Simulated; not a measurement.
## Two states of VIO

```
CELL_PARAMETERS angstrom
3.89566 -0.00996 -0.00951
-0.00996 3.95529 -0.03797
-0.01804 -0.07201 7.43145
ATOMIC_POSITIONS crystal
V 0.94678 0.47733 0.13601
V 0.52585 0.96719 0.83352
O 0.96377 0.99373 0.99425
O 0.54659 0.53416 0.02455
I 0.95827 0.47385 0.64758
I 0.47119 0.99510 0.36201
```

Single point with r2SCAN. Cutoff 500 eV, PAW datasets, 5×5×3 (shifted by 0.5, 0.5, 0 steps) k mesh, methfessel-paxton filling (width 0.0833 eV).

State A: V1 up, V2 up (collinear spin). State B: V1 up, V2 down (collinear spin).

Question: Compare the two self-consistent states.

Answer: State A is lower by 29.1 meV an atom at zero smearing.

```tsv
state	free energy (meV/atom)	largest moment in a small sphere (μB)	net moment (μB/cell)	gap on mesh (eV)	pressure (GPa)	largest force (eV/Å)
A	0.0	1.91	4.00	0.14	-6.2	3.13
B	29.1	1.72	0.07	metal	-6.0	3.74
```

Origin: a cell with some sites substituted, so it need not be a known compound. Caveats: an odd or shifted mesh can miss the band edges, so this level's true gap may be smaller; no spin-orbit coupling, which can shift this gap by tenths of an eV; atoms or cell far from equilibrium; the gap is not wide against the smearing; semilocal functionals often miss the gap of such magnets; the k mesh is coarse if the cell is a metal.

Cost: of two timed runs behind this (inputs of 6 atoms), the shorter took 4 min of wall time and the longer 4.1 min, on one thread (processor not recorded). The program was a development build.
